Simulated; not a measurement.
O started at a second open point in monoclinic HfO2, 97 atoms, charge +1 (first site at 0.560, 0.270, 0.513 in fractions of the cell)

All numbers come from an electronic-structure code (PAW, plane waves, no spin–orbit coupling) at the single k point (¼, ¼, ¼) without its symmetry partners. The atoms were relaxed with PBEsol in a fixed cell; other functionals are single points on those atoms unless said otherwise. The valence top and gap of the host come from its small cell on a dense mesh, with the band extrema sought between the mesh points, lined up by the mean potential, PBEsol gap 3.97 eV, HSE06 gap 5.67 eV. The charge correction uses an assumed dielectric constant of 18.

Cell: a = 10.192 Å, b = 10.353 Å, c = 10.541 Å, α = 90.00°, β = 99.61°, γ = 90.00°.

Nearest atoms after relaxation, from the placed atom (for vacancies from the middle of the vacant sites): O at 1.41 Å, Hf at 2.26 Å, Hf at 2.28 Å, O at 2.33 Å, O at 2.50 Å, O at 2.75 Å, O at 2.78 Å, O at 2.79 Å.

Chemical potentials μ are those of reference phases of the elements at zero temperature by the same functional (the usual solids, diamond for C, grey Sn, and the molecules H2, N2, O2, F2, Cl2, Br2 and S8).

```
functional  E(defect) − E(host) − Σ nμ + q·E_VBM (eV)  monopole (eV)  alignment (eV)  formation energy at E_F = VBM (eV)  moment (μB)             wall time, shared host
    PBEsol                                       1.20           0.11            0.05                                1.36          1.0  34 s on NVIDIA GB200 (relaxation)
     HSE06                                       1.01           0.11            0.06                                1.18          1.0              100 s on NVIDIA GB200
```

HSE06 one-electron levels near the gap (the ten most localised at most), from the host's valence top, not corrected for the charge's images:

| level (eV) | spin | filling | atoms sharing it | element of the atom with most weight |
| --- | --- | --- | --- | --- |
| -0.29 | up | 1.00 | 37.7 | spread |
| -0.24 | down | 1.00 | 28.4 | O |
| -0.13 | up | 1.00 | 20.2 | O |
| -0.11 | down | 1.00 | 23.3 | O |
| -0.07 | up | 1.00 | 21.9 | O |
| -0.07 | down | 1.00 | 23.6 | O |
| 1.62 | down | 0.00 | 4.0 | O |
| 5.94 | up | 0.00 | 63.2 | spread |
| 5.95 | down | 0.00 | 67.1 | spread |

PBEsol tends to spread a hole over several anions where a hybrid would trap it on one, and single points on PBEsol atoms lack that distortion.

All elements are taken at their own reference at once; growth conditions shift these energies, within the limits that competing phases set.

One k point and a cell of this size can leave errors of several tenths of an eV in such numbers.
